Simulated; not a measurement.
# Is this Ta3TiSi8 structure a true minimum?

It was reached by relaxing an invented guess, and it needn't be the stable form of this composition.

The calculation used DFT PBE, scalar-relativistic, plane waves, PAW. Settings: cutoff 420 eV, Γ-centred mesh 10×10×6 on the computed 12-atom cell, Gaussian smearing of 0.10 eV; no spin polarisation.

The cell below (12 atoms, space group C222 (No. 21)) is relaxed within its symmetry.

```
Ti Ta Si
1.0
     2.40106   -4.19548    0.00000
     2.40106    4.19548    0.00000
     0.00000    0.00000    8.67728
Ti Ta Si
1 3 8
Direct
  0.00000 0.00000 0.50000
  0.50000 0.50000 0.00000
  0.00000 0.50000 0.24947
  0.50000 0.00000 0.75053
  0.15331 0.84669 0.00000
  0.65145 0.34855 0.50000
  0.84669 0.15331 0.00000
  0.34855 0.65145 0.50000
  0.34063 0.15229 0.25236
  0.84771 0.65937 0.74764
  0.65937 0.84771 0.25236
  0.15229 0.34063 0.74764
```

For the test it was strained at random (σ = 1.5 % a component), the atoms were moved at random (σ = 0.15 Å), and all was relaxed again on a coarse 6×6×4 mesh (in the run’s order of axes) with 0.20 eV smearing, with no symmetry imposed.

Spin–orbit coupling, which can matter for Ta, is left out.

**Question.** Does it come back?

**Answer.** It returns, within 1 meV/atom of the unmoved cell on that mesh and with the same symmetry when read at 0.1 Å. No instability shows in this cell; modes of other wave vectors, which need another repeat, aren't tested.

Wall time of the runs with 12 atoms in the input, where recorded: PBE single point, 11 s; PBE cell relaxation (2 runs), 3.1 to 3.3 min each. They ran on 4 threads of Intel Xeon at 2.7 GHz. Launch command: `dft run input.yaml --threads 4 --pin off --max-ram 8192MiB --backend cpu --events-out ev --progress --plain --runs-dir out`. This isn't a like-for-like benchmark. The hosts were shared with other jobs. The program was a development build.
